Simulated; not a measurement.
A trial cell of Sc3AlN4, before relaxation:

```xyz
8
Lattice="-2.4110 2.4110 4.8220 2.4110 -2.4110 4.8220 2.4110 2.4110 -4.8220" Properties=species:S:1:pos:R:3 pbc="T T T"
Sc    0.0000    2.4110    2.4110
Sc    2.4110    0.0000    2.4110
Sc    0.0000    0.0000    0.0000
Al    0.0000    0.0000    4.8220
N     2.4110    0.0000    0.0000
N     0.0000    0.0000    7.2330
N     0.0000    2.4110    0.0000
N     0.0000    0.0000    2.4110
```

Computed with DFT PBE, scalar-relativistic, plane waves, PAW. Cutoff 420 eV, Gaussian smearing, Γ-centred meshes. Cell and atoms relax first on a coarse mesh and then on a converged one. In between, the cell is made exact in the group found at 0.06 Å. The steps can't lower the symmetry of their start. No spin polarisation.

A guess keeps its type if space group and coordination stay and the shape of the cell changes little (axis ratios within about 15 %, angles within 6°); the volume may change.

Task: Does it keep its structure type, or change into something else?

Result: It keeps its type. The symmetry stays I4/mmm (No. 139). The volume per atom shrinks by 22.7 %, from 14.0 to 10.8 Å³. The shortest distance goes from 2.41 Å (Al–N and Sc–N) to 2.10 Å (Al–N). The ratio c/a of the conventional cell changes by a factor of 0.99. Counting neighbours within 15 % of an atom's shortest distance, the start has Al 6, N 6, Sc 6 and the end Al 6, N 6, Sc 6.

The zero of energy is the elements' standard structures at the same level (N₂ as a molecule); no fitted shifts are applied.

Task: At what energy does it end?

Result: −1.618 eV/atom.

The last run used a 12×12×12 mesh for its 8-atom cell and Gaussian smearing of 0.02 eV. A structure relaxed within its symmetry needn't be a true minimum. Another cell of Sc3AlN4 relaxed alike, in Cmmm, lies 18 meV/atom lower, so this cell isn't the stable form at this level.

Wall time of the runs with 8 atoms in the input, where recorded: PBE single point, 6.6 s; PBE cell relaxation (3 runs), 68 s to 1.8 min each. They ran on one thread of Intel Xeon at 2.7 GHz. Launch command: `dft run input.yaml --threads 1 --pin off --max-ram 2560MiB --backend cpu --events-out ev --progress --plain --runs-dir out`. Each time covers all that its run computed. The hosts were shared, and the program was a development build.
